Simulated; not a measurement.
Runs of the program on MnCl2. It takes space group Fm-3m (No. 225, cubic). The conventional cell has a = 6.327 Å, b = 6.327 Å, c = 6.327 Å, α = 90.00°, β = 90.00°, γ = 90.00°. Mn (site symmetry m-3m) is surrounded by 8 Cl at 2.74 Å. Cl (site symmetry -43m) is surrounded by 4 Mn at 2.74 Å. The cell comes from a database or a generator and needn't be the stable form of this composition.

| spin | U | gap on the mesh (eV) | pressure (GPa) | moment (μB) |
| --- | --- | --- | --- | --- |
| off | Mn d U = 6 eV | none | -6.6 | - |
| collinear, program default start | Mn d U = 7 eV | 3.38 | 3.1 | 5.00 |
| collinear, ferromagnetic start | Mn d U = 7 eV | 3.38 | 3.1 | 5.00 |
| collinear, random start | Mn d U = 6 eV | 3.40 | (a) | 5.00 |

Alike in all rows: task single point; level r2SCAN+U; potentials or basis built-in PAW; cell as given; k mesh 5 × 5 × 5; cutoff (eV) 500; smearing gaussian 0.05 eV.

Fill in the values left out.

(a) 2.8.

Caveats: the PAW data sets come from PBE, with cores solved anew for the run's functional, which leaves a small shift of forces and pressure; the magnetic or orbital state may not be the lowest (some runs); odd divisions of the mesh miss points on the zone boundary, where band edges often lie, so the gap on the mesh can be too wide (some runs); a cell with one magnetic atom can't hold antiferromagnetic order, which such compounds often take (some runs); an odd number of electrons without spin polarisation forces a metal (some runs); a magnetic or distorted state may lie lower (some runs); U without spin polarisation on a metal has little footing (some runs).

A k mesh can miss the band edges.

A gap of «none» marks a metal or a gap under the smearing width.

Time and hardware: 4 timed runs behind this (r2SCAN+U single point; inputs of 3 atoms) took 4.9 to 5 s of wall time each, on 2 threads of Arm Neoverse V2. Launch command: `dft run input.yaml --threads 2 --pin off --max-ram 5632MiB --backend cpu --events-out ev --progress --plain --runs-dir out`. The hosts were shared, and the program was a development build.
